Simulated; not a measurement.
O started in the widest void in β-Ga2O3, 121 atoms, charge +1 (first site at 0.500, 0.546, 0.500 in fractions of the cell)

All numbers come from an electronic-structure code (PAW, plane waves, no spin–orbit coupling) at the single k point (¼, ¼, ¼) without its symmetry partners. The atoms were relaxed with PBEsol in a fixed cell; other functionals are single points on those atoms unless said otherwise. The valence top and gap of the host come from its small cell on a dense mesh, with the band extrema sought between the mesh points, lined up by the mean potential, PBEsol gap 2.22 eV, HSE06 gap 4.12 eV. The charge correction uses an assumed dielectric constant of 10.2.

Relaxed structure:

```xyz
121
Lattice="12.2775 0.0000 0.0009 0.0000 9.1418 0.0000 -2.7572 0.0000 11.2891" Properties=species:S:1:pos:R:3 pbc="T T T"
Ga    4.7588    1.5243    1.1601
Ga    3.3555    1.5206    6.8076
Ga    4.7464    4.5658    1.1622
Ga    3.2959    4.5342    6.8421
Ga    4.7440    7.6293    1.1532
Ga    3.3267    7.6499    6.8249
Ga    1.5213    1.5178    1.7719
Ga    0.1338    1.5214    7.4218
Ga    1.5025    4.5616    1.7658
Ga    0.1097    4.5685    7.4284
Ga    1.5052    7.6227    1.7622
Ga    0.1199    7.6218    7.4241
Ga    0.0184    0.0037    4.4922
Ga   -1.3675    0.0026   10.1349
Ga    0.0206    3.0427    4.4946
Ga   -1.3690    3.0395   10.1386
Ga    0.0108    6.0952    4.4997
Ga   -1.3725    6.0918   10.1422
Ga   10.8904    0.0030    1.1532
Ga    9.5038    0.0036    6.7954
Ga   10.8909    3.0399    1.1495
Ga    9.4998    3.0431    6.7920
Ga   10.8947    6.0924    1.1458
Ga    9.5091    6.0956    6.7869
Ga    7.6685    0.0052    1.7671
Ga    6.2663    9.1339    7.4216
Ga    7.6739    3.0423    1.7537
Ga    6.2752    3.0207    7.4329
Ga    7.6896    6.0984    1.7568
Ga    6.3153    6.0916    7.4775
Ga    3.2558    9.1325    3.8649
Ga    1.8516    0.0049    9.5201
Ga    3.2456    3.0204    3.8551
Ga    1.8455    3.0421    9.5321
Ga    3.2062    6.0905    3.8096
Ga    1.8299    6.0979    9.5305
Ga    6.1645    1.5221    4.4788
Ga    4.7610    1.5239   10.1256
Ga    6.2254    4.5344    4.4449
Ga    4.7731    4.5651   10.1246
Ga    6.1943    7.6500    4.4617
Ga    4.7758    7.6292   10.1328
Ga    9.3868    1.5221    3.8655
Ga    8.0012    1.5180    9.5160
Ga    9.4107    4.5687    3.8575
Ga    8.0184    4.5613    9.5227
Ga    9.4020    7.6226    3.8625
Ga    8.0166    7.6235    9.5255
O     2.8959    1.5129    5.0273
O     1.4988    1.5219   10.6814
O     2.7275    4.5520    5.0322
O     1.4947    4.5743   10.6862
O     2.9793    7.5665    5.0295
O     1.4933    7.6204   10.6770
O     3.4169    1.5196    2.4685
O     2.0236    1.5260    8.1195
O     3.4107    4.5685    2.4867
O     1.9916    4.5669    8.1438
O     3.4008    7.6194    2.4575
O     2.0013    7.6256    8.1271
O    -0.9793    1.5233    4.2061
O    -2.3673    1.5207    9.8441
O    -0.9690    4.5675    4.2008
O    -2.3577    4.5650    9.8481
O    -0.9740    7.6214    4.2026
O    -2.3572    7.6190    9.8484
O     1.8823    0.0003    0.6178
O     0.5193    9.1377    6.2631
O     1.8887    3.0441    0.6206
O     0.5074    3.0495    6.2694
O     1.8801    6.0886    0.6239
O     0.5006    6.0944    6.2724
O     9.0018    9.1386    5.0245
O     7.6406    0.0008   10.6701
O     9.0117    3.0499    5.0174
O     7.6336    3.0436   10.6674
O     9.0192    6.0950    5.0140
O     7.6424    6.0895   10.6637
O     1.3659    9.1311    3.1902
O    -0.0366    0.0054    8.8214
O     1.3549    3.0422    3.1763
O    -0.0384    3.0421    8.8259
O     1.3372    6.0987    3.1718
O    -0.0442    6.0952    8.8260
O     9.5581    0.0062    2.4654
O     8.1562    9.1314    8.0980
O     9.5588    3.0419    2.4607
O     8.1662    3.0414    8.1111
O     9.5655    6.0954    2.4608
O     8.1840    6.0985    8.1159
O     5.7495    9.1400    1.4449
O     4.3528    0.0029    7.0958
O     5.7500    3.0517    1.4444
O     4.3502    3.0420    7.1153
O     5.7510    6.0987    1.4358
O     4.2650    6.1334    7.4246
O     5.1686    0.0033    4.1906
O     3.7707    9.1398    9.8379
O     5.1701    3.0431    4.1708
O     3.7689    3.0510    9.8424
O     5.2557    6.1334    3.8613
O     3.7689    6.0984    9.8502
O     8.0210    1.5218    0.6043
O     6.6237    1.5146    6.2595
O     8.0256    4.5744    0.6005
O     6.7925    4.5529    6.2557
O     8.0264    7.6209    0.6090
O     6.5437    7.5688    6.2571
O     7.4963    1.5273    3.1664
O     6.1044    1.5195    8.8183
O     7.5288    4.5676    3.1420
O     6.1103    4.5681    8.8014
O     7.5199    7.6263    3.1594
O     6.1201    7.6203    8.8288
O    11.8897    1.5215    1.4451
O    10.4999    1.5239    7.0831
O    11.8797    4.5655    1.4389
O    10.4896    4.5680    7.0850
O    11.8799    7.6192    1.4393
O    10.4957    7.6211    7.0838
O     4.7612    5.1997    5.6434
```

Chemical potentials μ are those of reference phases of the elements at zero temperature by the same functional (the usual solids, diamond for C, grey Sn, and the molecules H2, N2, O2, F2, Cl2, Br2 and S8).

```tsv
functional	E(defect) − E(host) − Σ nμ + q·E_VBM (eV)	monopole (eV)	alignment (eV)	formation energy at E_F = VBM (eV)	moment (μB)	wall time, shared host
PBEsol	3.65	0.18	0.04	3.87	3.0	17 s on NVIDIA H100 (relaxation)
HSE06	3.73	0.18	0.06	3.97	3.0	2.1 min on NVIDIA H100
```

HSE06 one-electron levels near the gap (the ten most localised at most), from the host's valence top, not corrected for the charge's images:

| level (eV) | spin | filling | atoms sharing it | element of the atom with most weight |
| --- | --- | --- | --- | --- |
| -0.28 | down | 1.00 | 29.3 | O |
| -0.18 | down | 1.00 | 16.5 | O |
| -0.18 | up | 1.00 | 18.1 | O |
| -0.10 | up | 1.00 | 29.0 | O |
| -0.08 | up | 1.00 | 28.1 | O |
| -0.04 | up | 1.00 | 31.4 | O |
| 0.11 | down | 1.00 | 10.1 | O |
| 2.33 | down | 0.00 | 4.7 | O |
| 2.56 | down | 0.00 | 5.1 | O |
| 3.27 | down | 0.00 | 4.0 | O |

PBEsol tends to spread a hole over several anions where a hybrid would trap it on one, and single points on PBEsol atoms lack that distortion.

All elements are taken at their own reference at once; growth conditions shift these energies, within the limits that competing phases set.

One k point and a cell of this size can leave errors of several tenths of an eV in such numbers.
